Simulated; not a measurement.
YN, YAs, YSb: one prototype (rocksalt), with N, As, Sb on the same site. Each was relaxed with r2SCAN in a plane-wave code, and the gaps are read on those cells (d direct, i indirect). Spin-unpolarised throughout; all numbers are computed.

Problem. Order them by the r2SCAN gap, smallest first (an overlap counts as negative).
A. YN
B. YAs
C. YSb

Solution. C (-0.84 eV), B (-0.56 eV), A (0.58 eV).

Problem. And by the lattice length a, shortest first.
A. YSb
B. YN
C. YAs

Solution. B (4.896 Å), C (5.826 Å), A (6.210 Å).

No spin-orbit coupling is included; it can move band edges with weight on the heavy atoms by tenths of an eV.

Where bands overlap the cell is a metal at that level, and these k meshes limit energies, forces and stress.

Run times: 12 timed runs behind this took 0.74 to 12 s of wall time each (median 2.1 s), on 2 threads of Arm Neoverse V2 or Intel Xeon 6975P-C (Granite Rapids), where recorded. Some shared hosts; development build.
